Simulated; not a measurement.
Input

```yaml
crystal:
  lattice:
    - [6.4106125817, 0.0, 0.0]
    - [0.0, 6.4106125817, 0.0]
    - [0.0, 0.0, 6.4106125817]
  atoms:
    - { symbol: Pb, position: [0.0, 1.0, 0.0] }
    - { symbol: Pb, position: [0.5, 0.5, 0.5] }
    - { symbol: Pb, position: [0.25, 0.0, 0.5] }
    - { symbol: Pb, position: [0.75, 0.0, 0.5] }
    - { symbol: Pb, position: [0.5, 0.25, 1.0] }
    - { symbol: Pb, position: [0.5, 0.75, 0.0] }
    - { symbol: Pb, position: [1.0, 0.5, 0.25] }
    - { symbol: Pb, position: [1.0, 0.5, 0.75] }
hamiltonian:
  xc: pbe
  pseudopotentials:
    kind: paw
    paw:
      Pb: "pseudopotentials/Pb.paw"
basis:
  ecutwfc: 420
  fft_grid_basis: typed
kpoints:
  mp_grid: { grid: [5, 5, 5], shift: [0, 0, 0] }
magnetization:
  spin_polarized: false
scf:
  occupations: { method: fermi_dirac, width: 0.1 }
```

Output

```
Engine: dft, x86_64-unknown-linux-gnu
Pseudopotentials: kind: paw
Pseudopotential: Pb, paw, valence charge 14, recommended cutoff 420 eV (normal) 
Functional definition: PBE
  parameter kappa = 0.804
  parameter beta = 0.06672455060314922
  exchange = pbe_x(kappa = kappa, mu = beta*pi^2/3)
  correlation = pbe_c(beta = beta)
Crystal: 8 atoms, lattice volume = 263.450 Å³
Basis set: ecut = 420 eV, 5137 PW (Γ)
Bands: 64, of which v1, the nominal top of the filled ones, is band 56 counted from 1 (55 counted from 0)
Symmetry: 48 space group operations
Space group: Pm-3n (ITA 223), of the structure as read, at distance tolerance 6.4e-5 Å
k-points: 10 of 125
Non-local potential: Pb, projectors of the file, l = 0: 2, l = 1: 2, l = 2: 2, l = 3: 2
PAW form: soft (Blöchl's): semilocal exchange-correlation on the pseudo side does not see the compensation charge
PAW one-centre angular grid: Pb, 590 points (default); XC on 64 Gauss nodes
Initial density: superposition of atomic densities (neutral atoms: chi_scale 0, normalization atom), corrected by the library's trained network
Initial wavefunctions: pseudopotential atomic-orbital guess
Functional: x = pbe(κ = 0.804, μ = 0.2195149727645171), c = pbe(β = 0.06672455060314922)
SCF iter   1: F=—  HF=-95250.959304 eV  |F-HF|=—  |Δ(HF+E_count)|=         —  Δρ=8.41e-4  dr2=3.78e-3  ethr=1.77e-3  ⟨swp⟩=6.7  Hψ=2416  notcnv=0
SCF iter   2: F=—  HF=-95250.964425 eV  |F-HF|=—  |Δ(HF+E_count)|=   5.12e-3  Δρ=5.62e-4  dr2=1.75e-3  ethr=3.38e-6  ⟨swp⟩=2.7  Hψ=1362  notcnv=0
SCF iter   3: F=—  HF=-95250.964242 eV  |F-HF|=—  |Δ(HF+E_count)|=   1.83e-4  Δρ=1.60e-4  dr2=1.11e-4  ethr=1.56e-6  ⟨swp⟩=2.0  Hψ=807  notcnv=0
SCF iter   4: F=—  HF=-95250.964223 eV  |F-HF|=—  |Δ(HF+E_count)|=   1.83e-5  Δρ=8.50e-5  dr2=2.36e-5  ethr=9.91e-8  ⟨swp⟩=3.0  Hψ=1373  notcnv=0
SCF iter   5: F=—  HF=-95250.964166 eV  |F-HF|=—  |Δ(HF+E_count)|=   5.70e-5  Δρ=2.04e-5  dr2=1.63e-6  ethr=2.11e-8  ⟨swp⟩=3.0  Hψ=1314  notcnv=0
SCF iter   6: F=—  HF=-95250.964167 eV  |F-HF|=—  |Δ(HF+E_count)|=   2.54e-7  Δρ=7.07e-6  dr2=1.25e-7  ethr=1.46e-9  ⟨swp⟩=2.0  Hψ=963  notcnv=0
SCF iter   7: F=-95250.964167 eV  HF=-95250.964167 eV  |F-HF|=7.71e-10  |Δ(HF+E_count)|=   1.75e-8  Δρ=1.46e-6  dr2=6.80e-9  ethr=8.93e-11  ⟨swp⟩=2.0  Hψ=1246  notcnv=0
SCF 1 converged in 7 iterations: F = -95250.964167 eV  dr2 = 6.80e-9
SCF converged after 7 iterations
Free energy (F): -95250.964167 eV
Harris-Foulkes:  -95250.964167 eV  (|F-HF|=7.71e-10)
Internal energy: -95250.803993 eV  (E = F + TS)
E sigma→0 (E₀):  -95250.884080 eV
Entropy (-TS):   -0.160174 eV (-20.022 meV/atom)
Fermi energy:    9.863264 eV
--- Per-component energies (eV) ---
  E_band       = -420.472927
  E_kinetic    = 2305.133025
  E_local      = -8601.747878  (includes V_loc(G=0)·N_el)
  E_nonlocal   = 2796.263649
  E_hartree    = 3406.049502
  E_xc         = -1763.375763
  E_vxc        = -1055.998780  (∫ρ·V_xc dr)
  E_paw        = -83243.477894  (= ΣΔE_a)
  E_vpaw       = -2676.217445  (= ΣTr[D̂ρ^β])
  E_aug_tail   = 0.000429  (compensation charges beyond the density's cutoff)
  E_ewald      = -10149.649062
  E_smearing   = -0.160174  (= −TS)
  E_closure    = -0.000000  (closes the sum)
  Σ components = -95250.964167   (vs F -95250.964167, Δ=0.00e0)
```

The run behind this (8 atoms in its input) took 6.3 s on 2 threads (processor not recorded). The program was a development build.
